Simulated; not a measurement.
Computed with DFT PBE, scalar-relativistic, plane waves, PAW. All cells share a 420 eV cutoff and Γ-centred k meshes spaced at most about 0.3 Å⁻¹ (about 0.25 or finer for metals, 2π included). No spin polarisation.

Temperature and zero-point effects are left out.

Compare these two cells of Si₂Br₃, each relaxed at this level.

A.

```
Si Br
1.0
     2.13243    1.23116    9.84218
    -2.13243    1.23116    9.84218
     0.00000   -2.46232    9.84218
Si Br
2 3
Direct
  0.38965 0.38965 0.38965
  0.61035 0.61035 0.61035
  0.00000 0.00000 0.00000
  0.23412 0.23412 0.23412
  0.76588 0.76588 0.76588
```

B.

```
Si Br
1.0
     4.26486    0.00000    0.00000
    -2.13243    3.69348    0.00000
     0.00000    0.00000    9.80808
Si Br
2 3
Direct
  0.33333 0.66667 0.16967
  0.66667 0.33333 0.83033
  0.00000 0.00000 0.00000
  0.33333 0.66667 0.70128
  0.66667 0.33333 0.29872
```

Problem. Which would you expect to be lower, and how large is the difference?

Solution. They are level within the accuracy (under 1 meV/atom apart). A has space group R-3m (No. 166), 31.0 Å³/atom and no gap on its mesh; B has space group P-3m1 (No. 164), 30.9 Å³/atom and no gap. Even the lower one lies +0.13 eV/atom against the reference forms of the elements (uncorrected), so neither is stable at this level. In A, around Si lie 3 Br at 2.77 Å and 3 Br at 2.97 Å; Br on a site of symmetry -3m is surrounded by 6 Si at 2.97 Å; Br on a site of symmetry 3m is surrounded by 3 Si at 2.77 Å. In B, around Si lie 3 Br at 2.77 Å and 3 Br at 2.97 Å; Br on a site of symmetry -3m is surrounded by 6 Si at 2.97 Å; Br on a site of symmetry 3m is surrounded by 3 Si at 2.77 Å. Both come from invented guesses. The lowest form computed isn't among them: it has the corundum type, space group R-3c (No. 167), 27.7 Å³/atom and lies 65 meV/atom below the best shown.

The k mesh leaves some 4 meV/atom of noise in the energy of each metallic cell. No dispersion correction is applied, so the spacing and binding between layers, chains or molecules are poorly described (R-3m, P-3m1), and this can change margins and order among such cells. In R-3m, P-3m1 an odd number of electrons in the primitive cell allows no gap without spin; a larger cell or a magnetic state could open one. Cells relaxed within their symmetry can be saddle points. Some types were kept out of the candidates beforehand, so the set may lack a known form.
